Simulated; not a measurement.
WSTe as a Janus 2H monolayer at its r2SCAN geometry, run in a PAW code at 3 levels of theory. Note: simulated data, non-magnetic, for a generated structure that need not be the stable one.

The PBE+SOC input:
```yaml
crystal:
  lattice:
    - [3.3623339732, 0.0, 0.0]
    - [-1.6811669866, 2.9118666368, 0.0]
    - [0.0, 0.0, 31.26563824]
  atoms:
    - { symbol: W, position: [0.3333333333, 0.6666666667, 0.2923266933] }
    - { symbol: S, position: [0.6666666667, 0.3333333333, 0.3393685389] }
    - { symbol: Te, position: [0.6666666667, 0.3333333333, 0.231872618] }
  periodic: [true, true, false]
kpoints:
  mp_grid: { grid: [12, 12, 1] }
  band_path:
    path: [[0.0, 0.0, 0.0], [0.5, 0.0, 0.0], [0.3333333333, 0.3333333333, 0.0]]
    npoints: 1
hamiltonian:
  xc: pbe
scf:
  occupations: { method: fermi_dirac, width: 0.02 }
  n_extra_bands: 8
magnetization:
  noncollinear: true
  spin_orbit: true
output:
  forces: true
  stress: true
  eigenvalues: true
```

Main results, then, where recorded, the levels near the gap in eV from the Fermi energy (columns number the bands from 0), one row a point of the path (Γ, M, K):
```
Crystal: 3 atoms, lattice volume = 306.111 Å³
Symmetry: 6 space group operations + 6 with time reversal
Magnetic group: BNS 156.50 (UNI 1280)
```
```
Basis set: ecut = 420 eV, 6045 PW (Γ)
k-points: 19 of 144 (time reversal used)
SCF converged after 10 iterations
Free energy (F): -18295.266433 eV
Fermi energy:    -4.378215 eV
--- Forces (eV/Å), atoms counted from 1 ---
  atom   1  W       0.00000      0.00000      0.14126
  atom   2  S       0.00000      0.00000      0.21247
  atom   3  Te      0.00000      0.00000    -0.35372
--- 2D stress c σ (N/m, compression-positive) ---
        0.793141       0.000000       0.000000
        0.000000       0.793141       0.000000
        0.000000       0.000000       0.000000
  P = ½ c Tr σ = 0.7931 N/m
```
```tsv
band_30	band_31	band_32	band_33	band_34	band_35	band_36	band_37	band_38	band_39	band_40	band_41
-1.767	-1.767	-1.542	-1.542	-0.556	-0.556	1.975	1.975	2.033	2.033	2.667	2.667
-2.877	-2.877	-1.675	-1.675	-1.386	-1.386	1.301	1.301	1.608	1.608	2.466	2.466
-4.227	-3.991	-2.873	-2.807	-1.147	-0.718	0.550	0.577	1.818	1.835	2.481	2.897
```

The PBE+SOC gap is indirect, 1.11 eV (Γ to K), below the direct gap of 1.27 eV at K.

**Question.** Another run on the same cell gave
```
Basis set: ecut = 420 eV, 6045 PW (Γ)
k-points: 7 of 36 (time reversal used)
hybrid outer 1: dexx = +1.289e-2 eV, tail = 7.34e-5 eV
hybrid outer 2: dexx = +2.392e-6 eV, tail = 2.66e-8 eV, Δε = 2.09e-3 eV, ΔF = 1.09e-2 eV/Å
hybrid outer 3: dexx = +5.589e-10 eV, tail = 8.04e-10 eV, Δε = 6.01e-5 eV, ΔF = 3.11e-4 eV/Å
hybrid SCF converged: 3 outer / 19 inner (+6 warm-up)
Free energy (F): -18270.723885 eV
Fermi energy:    -5.698611 eV
--- Forces (eV/Å), atoms counted from 1 ---
  atom   1  W       0.00000      0.00000    -0.08829
  atom   2  S       0.00000      0.00000    -0.15027
  atom   3  Te      0.00000      0.00000      0.23853
--- 2D stress c σ (N/m, compression-positive) ---
       -1.749690       0.000000       0.000000
        0.000000      -1.749690       0.000000
        0.000000       0.000000       0.000000
  P = ½ c Tr σ = -1.7497 N/m
```
```tsv
band_15	band_16	band_17	band_18	band_19	band_20
-1.203	-1.203	0.000	3.963	3.963	4.646
-2.570	-1.210	-1.055	3.359	3.375	4.465
-4.026	-2.607	-0.328	2.305	3.708	4.709
```
Which level of theory and mesh gave it?

**Answer.** It is PBE0, judged by the exchange loop and the size of the gap (a near hybrid could fit too), on 6×6×1; the blocks that differ from the first input, but for the band path:
```yaml
kpoints:
  mp_grid: { grid: [6, 6, 1] }
hamiltonian:
  xc: pbe0
scf:
  occupations: { method: fixed }
  n_extra_bands: 4
```
(magnetization left out)
The PBE0 gap is indirect, 2.31 eV (Γ to K), below the direct gap of 2.63 eV at K. The mean in-plane stress at these positions is -1.7 N/m, compression counted positive. The stress of a hybrid is loosely converged here.

Hartree-Fock. Against the first input these blocks differ (the band path and keys that only write files left aside):
```yaml
kpoints:
  mp_grid: { grid: [6, 6, 1] }
hamiltonian:
  xc: hf
scf:
  occupations: { method: fixed }
  n_extra_bands: 4
```
(magnetization left out)

```
Basis set: ecut = 420 eV, 6045 PW (Γ)
k-points: 7 of 36 (time reversal used)
Exchange kernel: α = 1.0000, full range, Wigner–Seitz truncation, v(0) = 16572.8621 eV·Å³, q-mesh 6×6×1
hybrid outer 1: dexx = +7.646e-1 eV, tail = 1.45e-2 eV
hybrid outer 2: dexx = +5.215e-4 eV, tail = 4.22e-5 eV, Δε = 5.04e-2 eV, ΔF = 9.80e-2 eV/Å
hybrid outer 3: dexx = +7.256e-6 eV, tail = 4.28e-7 eV, Δε = 2.83e-3 eV, ΔF = 1.78e-2 eV/Å
hybrid outer 4: dexx = +2.684e-8 eV, tail = 3.52e-9 eV, Δε = 1.04e-4 eV, ΔF = 2.27e-4 eV/Å
hybrid SCF converged: 4 outer / 31 inner (+7 warm-up)
Free energy (F): -18063.092819 eV
Fermi energy:    -7.040758 eV
--- Forces (eV/Å), atoms counted from 1 ---
  atom   1  W       0.00000      0.00000    -0.72460
  atom   2  S       0.00000      0.00000      0.14295
  atom   3  Te      0.00000      0.00000      0.58166
--- 2D stress c σ (N/m, compression-positive) ---
        2.040404       0.000000       0.000000
        0.000000       2.040404       0.000000
        0.000000       0.000000       0.000000
  P = ½ c Tr σ = 2.0404 N/m
```
```tsv
band_15	band_16	band_17	band_18	band_19	band_20
-1.491	-1.491	-0.048	6.456	7.375	8.265
-3.545	-1.689	-1.526	7.558	7.753	9.105
-5.400	-3.646	0.000	5.999	7.965	9.374
```

The Hartree-Fock gap is direct at K: 6.00 eV. The mean in-plane stress at these positions is +2.0 N/m, compression counted positive. (The program warns that its thresholds are loose for a hybrid's stress.)

The hybrids run on coarser meshes, which limits their stresses and small splittings of levels.

Totals of different functionals, or with and without spin-orbit coupling, can't be compared.

Only the levels marked +SOC include spin-orbit coupling.

The meshes of the hybrids are coarse, so their gaps aren't converged to the digits shown.
